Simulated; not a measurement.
The calculation used DFT PBE, scalar-relativistic, plane waves, PAW, and for the lanthanide a 4f-in-core norm-conserving potential. All cells share a 660 eV cutoff and Γ-centred k meshes spaced at most about 0.3 Å⁻¹ (about 0.25 or finer for metals, 2π included). No spin polarisation.

Each guess is relaxed in cell and atoms at zero pressure, on a coarse mesh first where it starts far from rest and then on a converged one. The steps can't lower the symmetry of the start, but it can rise. Energies are static (0 K, no zero-point motion).

Two unrelaxed guesses for SrPr3Hg:

A.

```
Sr Pr Hg
1.0
     5.56443    0.00000    0.00000
    -2.78222    4.81894    0.00000
     0.00000    0.00000    5.77247
Sr Pr Hg
1 3 1
Direct
  0.00000 0.00000 0.50000
  0.50000 0.00000 0.00000
  0.00000 0.50000 0.00000
  0.50000 0.50000 0.00000
  0.00000 0.00000 0.00000
```

B.

```
Sr Pr Hg
1.0
     5.34274    0.00000    0.00000
     0.00000    5.34274    0.00000
     0.00000    0.00000    5.34274
Sr Pr Hg
1 3 1
Cartesian
  0.0000 0.0000 0.0000
  0.0000 2.6714 2.6714
  2.6714 0.0000 2.6714
  2.6714 2.6714 0.0000
  2.6714 2.6714 2.6714
```

Problem. Do they relax into the same structure? If not, which is lower?

Solution. No. B ends lower, by 147 meV/atom. A: P6/mmm at 31.0 Å³/atom → P6/mmm at 47.0 Å³/atom; B: Pm-3m at 30.5 Å³/atom → Pm-3m (antiperovskite type) at 43.2 Å³/atom. Counting all near atoms (those within 1.25 times the shortest distance at each site; a plus sign parts nearer from farther groups), the end of A has Sr 2, Pr 6, Hg 8 and the end of B has Sr 12+8, Pr 2, Hg 6. End of A. Conventional cell: a = 6.674 Å, c = 6.098 Å. Sr is surrounded by 2 Hg at 3.05 Å; around Pr lie 2 Hg at 3.34 Å and 4 Pr at 3.34 Å; Hg has 2 Sr at 3.05 Å and 6 Pr at 3.34 Å. End of B. Conventional cell: a = 5.998 Å. Around Sr lie 12 Pr at 4.24 Å; around Pr lie 2 Hg at 3.00 Å, 4 Sr at 4.24 Å and 8 Pr at 4.24 Å; around Hg lie 6 Pr at 3.00 Å.

Ends held by symmetry can be saddle points. Even the lowest of the cells shown lies +0.12 eV/atom against the elements. Spin–orbit coupling, which can matter for Hg, is left out. Some candidate types were left out of the draw beforehand, so a known form may be missing.

The lanthanide is trivalent by construction, without f bands, f moments or other valences. The reference runs of the other elements, and any phases without the lanthanide, used 420 eV, which shifts energies against them by under 10 meV/atom. The lanthanide's reference is the lowest of its hcp, dhcp and fcc cells.
